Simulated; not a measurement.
# Formation energy of HfOs

```yaml
crystal:
  lattice:
    - [3.26088, 0.00000, 0.00000]
    - [0.00000, 3.26088, 0.00000]
    - [0.00000, 0.00000, 3.26088]
  atoms:
    - { symbol: Hf, position: [0.00000, 0.00000, 0.00000] }
    - { symbol: Os, position: [0.50000, 0.50000, 0.50000] }
```

The cell comes from a relaxation on PAW files under the same functional, begun from a database entry that needn't be the ground state.

Computed with an electronic-structure code; functional PBE, scalar-relativistic. Settings: a Γ-centred 13×13×13 k mesh, Fermi–Dirac smearing of 0.05 eV, no spin polarisation. Methods: LAPW: all electrons, basis error target 0.5 meV/atom; PAW: frozen-core files, cutoff 420 eV; crystal datasets: all electrons, by PAW datasets that the program makes for each cell.

The elements are taken as Hf hcp, Os hcp, each relaxed on PAW files under the same functional and computed by the same method as the compound; zero-point and thermal terms are left out.

Spin–orbit coupling is left out, which matters for the heavy atoms.

Task: What is the formation energy by LAPW, and how far do the other methods lie from it?

Result: -0.656 eV/atom; PAW -0.4 meV/atom; crystal datasets 0.0 meV/atom. The compound is bound against these elements; other compounds of the system weren't compared.

Task: Give the LAPW value for one formula unit in kJ/mol.

Result: -0.656 eV/atom × 2 atoms × 96.485 kJ/(mol·eV) = -126.6 kJ/mol, at zero temperature and without zero-point motion.

Timing: 3 timed runs behind this (inputs of 2 atoms) took 7.5 to 78 s of wall time each, on one thread of Arm Neoverse V1. Launch command: `dft run input.yaml --threads 1 --pin off --max-ram 2048MiB --backend cpu --events-out ev --progress --plain --runs-dir out`. The hosts were shared, and the program was a development build.
